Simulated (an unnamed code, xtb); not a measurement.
## Errors in the dipole moment

8 molecules of light elements (H to F); the dipole moment in D, computed less measured. Shapes, held fixed at every level: PBE0-D4/def2-TZVP. No vibrational averaging. Dipoles are compared by magnitude; molecules under 1 D, whose direction can flip, are left out. Programs: unnamed code, xtb 6.7.1. Measured values: NIST CCCBDB.

Levels: A = GFN2-xTB; B = PBE-D4/def2-TZVPP; C = B3LYP-D4/def2-TZVPP; D = wB97M-V/def2-TZVPP.

```json
{"molecule": "C2H2O (ethenone)", "measured": "1.42", "A": "+0.47", "B": "-0.09", "C": "+0.03", "D": "-0.02"}
{"molecule": "CH3N (methanimine)", "measured": "2.00", "A": "-0.04", "B": "-0.11", "C": "-0.01", "D": "+0.01"}
{"molecule": "CHF3 (trifluoromethane)", "measured": "1.65", "A": "+0.48", "B": "-0.22", "C": "-0.08", "D": "-0.09"}
{"molecule": "C2H4O (oxirane)", "measured": "1.89", "A": "+0.34", "B": "-0.19", "C": "-0.02", "D": "-0.01"}
{"molecule": "C2H4F2 (1,1-difluoroethane)", "measured": "2.27", "A": "+0.61", "B": "-0.22", "C": "-0.07", "D": "-0.08"}
{"molecule": "C3H3NO (oxazole)", "measured": "1.50", "A": "+0.20", "B": "+0.06", "C": "+0.06", "D": "+0.07"}
{"molecule": "C3H4O (cyclopropanone)", "measured": "2.67", "A": "+0.30", "B": "+0.10", "C": "+0.27", "D": "+0.27"}
{"molecule": "C4H5N (pyrrole)", "measured": "1.84", "A": "+0.25", "B": "+0.09", "C": "+0.07", "D": "+0.11"}
```

**Question.** Sum up the errors.

**Answer.** 
```json
{"level": "GFN2-xTB", "kind": "semi-empirical", "mean error": "+0.326", "mean absolute error": "0.336", "worst case": "C2H4F2"}
{"level": "PBE-D4/def2-TZVPP", "kind": "GGA", "mean error": "-0.073", "mean absolute error": "0.135", "worst case": "CHF3"}
{"level": "B3LYP-D4/def2-TZVPP", "kind": "global hybrid", "mean error": "+0.031", "mean absolute error": "0.076", "worst case": "C3H4O"}
{"level": "wB97M-V/def2-TZVPP", "kind": "range-separated hybrid", "mean error": "+0.033", "mean absolute error": "0.083", "worst case": "C3H4O"}
```

On this set B3LYP-D4/def2-TZVPP has the smallest mean absolute error and GFN2-xTB the largest. GFN2-xTB is too high in 7 of 8. The tabulated value of C4H5N is in doubt (older tables, estimates, or at odds with other calculations) and kept here. Over the 7 molecules whose values aren't doubted the mean absolute errors are A 0.349; B 0.141; C 0.077; D 0.079. The smallest two are near a tie. The set is small.

Wall time of the runs: PBE-D4/def2-TZVPP single point in the unnamed code (8 runs, 5 to 10 atoms), 0.65 to 2.7 s each on 2 to 4 threads; B3LYP-D4/def2-TZVPP single point in the unnamed code (8 runs, 5 to 10 atoms), 0.85 to 3.8 s each on 2 to 4 threads; wB97M-V/def2-TZVPP single point in the unnamed code (8 runs, 5 to 10 atoms), 2.4 to 11 s each on 2 to 4 threads; PBE0-D4/def2-TZVP vibrational analysis in the unnamed code (8 runs, 5 to 10 atoms), 11 s to 1.9 min each on 2 to 4 threads. They ran on various AMD EPYC, Arm Neoverse and Intel Xeon processors (where recorded). This isn't a like-for-like benchmark. Some hosts were shared, and the unnamed code was a development build.
